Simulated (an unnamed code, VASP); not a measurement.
# ZrS2: VASP beside the unnamed code

```
Zr S
1.0
    -3.10319    3.29816    3.09096
     3.10319   -3.29816    3.09096
     3.10319    3.29816   -3.09096
Zr S
2 4
Direct
  0.82414 0.07414 0.75000
  0.17586 0.92586 0.25000
  0.74575 0.00000 0.24575
  0.74575 0.50000 0.74575
  0.25425 0.00000 0.75425
  0.25425 0.50000 0.25425
```

Alike in both runs: functional PBE; k mesh 8 × 8 × 8; occupations gaussian, width 0.1 eV; no spin polarisation.

The unnamed code relaxed the structure, and its values are those at the end. VASP's run is a single point on that final structure, the one shown.

```csv
,VASP,unnamed code
version,VASP 6.6.1,unnamed code
potentials or method,"VASP PAW PBE potentials, release 64 (Zr_sv, S)","scalar-relativistic, plane waves, PAW"
plane-wave cutoff (eV),520,420
valence electrons in the cell,48,48
```

The unnamed code gave:

| Item | Value |
| --- | --- |
| gap on the k mesh at the Fermi level (eV) | none |
| pressure (GPa) | 0.0 |

Task: Estimate VASP's values.

Result: gap on the k mesh at the Fermi level (eV): none; pressure (GPa): -0.1.

A gap of «none» marks a metal or a gap that the smearing closes.

Time and hardware:

- unnamed code: 5.6 min of wall time on 1 thread (processor not recorded), started by `dft run input.yaml --threads 1 --pin off --max-ram 2560MiB --backend cpu --events-out ev --progress --plain --runs-dir out`.

Each run was timed once on a host shared with other jobs, which can slow it. The unnamed code's time covers its whole relaxation, of 7 steps. The unnamed code was a development build. These times show the scale of the cost.
